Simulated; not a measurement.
**Is this MgZnO2 structure a true minimum?**

The structure comes from a generated guess, relaxed at this level; another structure or a mixture of phases may lie lower.

Computed with DFT PBE, scalar-relativistic, plane waves, PAW. Cutoff 420 eV; k points 12×12×12 on the computed 4-atom cell (Γ-centred); Gaussian smearing, width 0.02 eV; no spin polarisation.

The cell below (4 atoms, space group R3m (No. 160)) is relaxed within its symmetry.

```
CELL_PARAMETERS angstrom
1.63441 0.94363 5.29853
-1.63441 0.94363 5.29853
0.00000 -1.88726 5.29853
ATOMIC_POSITIONS crystal
Mg 0.49860 0.49860 0.49860
Zn 0.00087 0.00087 0.00087
O 0.12643 0.12643 0.12643
O 0.62410 0.62410 0.62410
```

For the test a repeat of it with 8 atoms (edges 3.27, 5.62, 5.66 Å) was strained at random (σ = 1.5 % a component), the atoms were moved at random (σ = 0.05 Å), and all was relaxed again on a coarse 4×4×4 mesh (in the run’s order of axes) with 0.10 eV smearing, with no symmetry imposed.

Question: Is the structure stable against such a distortion?

Answer: It returns, within 1 meV/atom of the unmoved cell on that mesh and with the same symmetry when read at 0.1 Å (Cm at 0.01 Å, so small strains and shifts remain). No instability shows in this cell; modes of other wave vectors, which need another repeat, aren't tested.

Wall time of the runs, where recorded: PBE single point (8 atoms), 6.7 s; PBE cell relaxation (2 runs, 4 to 8 atoms), 68 s to 2.3 min each. They ran on one thread of Intel Xeon at 2.7 GHz. Each time covers all that its run computed. The hosts were shared, so the times are rough. The program was a development build.
